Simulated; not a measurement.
# MgC: before and after

Computed with an electronic-structure code, DFT PBE, scalar-relativistic, plane waves, PAW. Settings: cutoff 420 eV, Γ-centred meshes no coarser than 0.19 Å⁻¹ for metals and 0.3 Å⁻¹ for insulators (2π included), Gaussian smearing.

The start was the CrB type (Cmcm, No. 63), relaxed within its symmetry. A cell of 8 atoms (2 times the primitive one) was then disturbed at random, relaxed without symmetry and relaxed once more on a fine mesh. The k mesh leaves about 4 meV/atom of noise in metals.

Before:

```
Mg C
1.0
     1.84366   -4.14914    0.00000
     1.84366    4.14914    0.00000
     0.00000    0.00000    2.72068
Mg C
2 2
Direct
  0.85376 0.14624 0.75000
  0.14624 0.85376 0.25000
  0.55416 0.44584 0.75000
  0.44584 0.55416 0.25000
```

After:

```
Mg C
1.0
     3.62114    0.00000    0.00000
     0.00000    2.63181    0.00000
    -1.04688    0.00000    5.48314
Mg C
2 2
Cartesian
  0.1805 1.9739 1.4697
  2.3937 0.6580 4.0134
  1.0468 1.9739 5.2875
  1.5275 0.6580 0.1957
```

Task: Is this a distortion of the same structure or a reconstruction, and what lowers the energy?

Result: A reconstruction, from Cmcm (No. 63) to P2_1/m (No. 11). Each Mg has on average 6 Mg contacts in place of 8, longer on average (2.81 → 3.02 Å); each C has on average 4 Mg contacts in place of 7, shorter on average (2.44 → 2.37 Å).

Task: What does it gain?

Result: 217 meV/atom, with the volume going from 10.41 to 13.06 Å³/atom. Against the elements the energy goes from 0.68 to 0.46 eV/atom, so the compound stays hypothetical.

Cost: 4 runs of about 18 core-minutes in all, on Arm Neoverse V2 (shared hosts).